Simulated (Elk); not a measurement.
## Eigenvalues along a path: Pt (bcc type), speed of light × 2

```
Pt
1.0
    -1.57608    1.57608    1.57608
     1.57608   -1.57608    1.57608
     1.57608    1.57608   -1.57608
Pt
1
Direct
  0.00000 0.00000 0.00000
```

The cell is a prototype at a set volume, not relaxed; it needn't be the stable phase.

Computed with Elk 11.2.3 (with local patches); functional PBE, scalar-relativistic. Settings: a Γ-centred 17×17×17 k mesh, Fermi–Dirac smearing of 0.082 eV, R·Kmax = 7.5, lmax = 8, sphere radii Pt 2.45 bohr, no spin polarisation. Methods: all-electron APW+lo with Dirac cores.

This run: bcc, speed of light scaled by 2.

The speed of light is scaled for the sake of the experiment; factors under 1 make relativity stronger than in nature.

Spin–orbit coupling is left out of the bands (the Dirac cores keep it), which matters for the heavy atoms. Elk's basis wasn't converged run by run.

Path points, in fractions of the reciprocal vectors: Γ (0.000, 0.000, 0.000), H (0.500, -0.500, 0.500), N (0.000, 0.000, 0.500), P (0.250, 0.250, 0.250). The distance column jumps between branches of the path. Levels in eV from the Fermi level; bands 11 to 16, counted from the lowest band of the run. The gap is zero.

```
# k(1/Å) point b11 b12 b13 b14 b15 b16
0.000 Γ -7.40 -3.64 -3.64 -3.64 -1.20 -1.20
0.285 - -7.01 -3.61 -3.61 -3.48 -1.52 -1.06
0.570 - -5.97 -3.50 -3.50 -3.01 -2.38 -0.71
0.854 - -4.84 -3.49 -3.15 -3.15 -2.29 0.05
1.139 - -4.59 -4.59 -2.45 -2.45 -1.42 1.76
1.424 - -5.48 -5.22 -1.40 -1.40 -0.52 4.39
1.709 - -6.04 -5.95 -0.22 -0.22 0.12 7.23
1.993 H -6.24 -6.24 0.37 0.37 0.37 8.76
2.275 - -6.04 -5.97 -0.49 -0.26 0.41 8.31
2.557 - -5.56 -5.16 -2.14 -1.50 0.54 6.98
2.839 - -5.44 -3.86 -3.67 -2.08 0.70 4.97
3.121 - -5.93 -4.70 -2.19 -1.62 0.83 2.72
3.403 N -6.19 -5.06 -1.24 -0.85 0.89 1.17
3.685 - -6.04 -4.94 -1.38 -0.92 -0.17 0.28
3.967 - -5.78 -4.61 -2.42 -1.51 -1.04 -1.03
4.248 - -6.13 -4.16 -3.50 -2.37 -1.61 -1.12
4.530 - -7.02 -3.79 -3.62 -3.31 -1.38 -1.18
4.812 Γ -7.40 -3.64 -3.64 -3.64 -1.20 -1.20
5.100 - -7.01 -3.74 -3.74 -3.22 -1.28 -1.28
5.388 - -6.00 -4.08 -4.08 -1.92 -1.34 -1.34
5.675 - -4.80 -4.50 -4.50 -1.23 -1.23 0.29
5.963 - -4.71 -4.71 -3.86 -1.03 -1.03 3.20
6.251 - -4.60 -4.60 -3.62 -0.84 -0.84 6.36
6.538 P -4.23 -4.23 -4.23 -0.77 -0.77 8.48
6.826 - -5.03 -3.85 -3.85 -0.85 -0.85 8.44
7.114 - -5.22 -3.83 -3.83 -0.92 -0.92 8.30
7.402 - -4.45 -4.43 -4.43 -0.71 -0.71 8.51
7.689 - -5.31 -5.31 -2.78 -0.27 -0.27 8.81
7.977 - -5.99 -5.99 -0.73 0.18 0.18 8.83
8.265 H -6.24 -6.24 0.37 0.37 0.37 8.76
9.991 P -4.23 -4.23 -4.23 -0.77 -0.77 8.48
10.240 - -4.73 -4.56 -3.43 -0.87 -0.79 7.63
10.489 - -5.30 -4.97 -2.28 -1.04 -0.82 5.30
10.738 - -5.94 -5.04 -1.19 -0.84 -0.79 3.08
10.988 N -6.19 -5.06 -1.24 -0.85 0.89 1.17
```

The Elk run behind this needed 28 s of wall time on one thread of Arm Neoverse V2. Launch command: `OMP_NUM_THREADS=1 elk`. The host was shared with other jobs, which can slow a run.
